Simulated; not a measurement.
Relaxed sheet of LaSeBr:

```xyz
3
Lattice="4.2161 0.0000 0.0000 -2.1080 3.6512 0.0000 0.0000 0.0000 32.0000" Properties=species:S:1:pos:R:3 pbc="T T F"
La    0.0000    0.0000   16.1546
Se    0.0000    2.4341   17.7167
Br    0.0000    2.4341   14.1288
```

Computed with an electronic-structure code, DFT PBE+D3(BJ), scalar-relativistic, plane waves, PAW. Plane waves to 420 eV, a k mesh through Γ of 9×9×1 on the computed 3-atom cell and Gaussian smearing (0.02 eV); no spin polarisation. No periodic images along c.

Atoms relax at each strain; gaps are the least on the k mesh and, where one was run, the band path; stress is positive in compression. Unstrained, the thickness is 3.588 Å; its gap was read on the k mesh alone and doesn't compare with the rows, so it is left out.

Under biaxial strain:

| strain (%) | ΔE (meV/cell) | σxx (N/m) | σyy (N/m) | gap | thickness (Å) |
| --- | --- | --- | --- | --- | --- |
| -4 | ? | ? | ? | ? | ? |
| -2 | 19.8 | 1.06 | 1.06 | 2.39 eV | 3.644 |
| +2 | 18.9 | -0.95 | -0.95 | 2.35 eV | 3.536 |
| +4 | 73.9 | -1.81 | -1.81 | 2.28 eV | 3.489 |
| +7 | 219.1 | -2.93 | -2.93 | 2.11 eV | 3.429 |

Question: Fill in the missing row.

Answer: ΔE (meV/cell): 80.8, σxx (N/m): 2.24, σyy (N/m): 2.24, gap: 2.35 eV, thickness (Å): 3.704.

Spin-orbit coupling is left out, which matters for the bands of heavy elements. Empty f levels come out too low without a Hubbard U and can form the conduction band's edge or flat bands above it. The sheet is a generated trial structure of the 1H type, which may not exist.

The stresses at ±2 % give slopes of 50 (xx) and 50 N/m (yy), which are C11 + C12 and C22 + C12 of the sheet. The energy agrees: (ΔE₊ + ΔE₋)/(ε²·A) with A = 15.39 Å² is 101 N/m, against their sum of 101 N/m.

Wall time of the runs with 3 atoms in the input, where recorded: PBE+D3(BJ) cell relaxation, 27 s; PBE+D3(BJ) relaxation (5 runs), 27 to 32 s each. They ran on 2 threads of Intel Xeon Platinum 8488C (Sapphire Rapids). Launch command: `dft run input.yaml --threads 2 --pin off --max-ram 5632MiB --backend cpu --events-out ev --progress --plain --runs-dir out`. Each time covers all that its run computed. The hosts were shared, and the program was a development build.
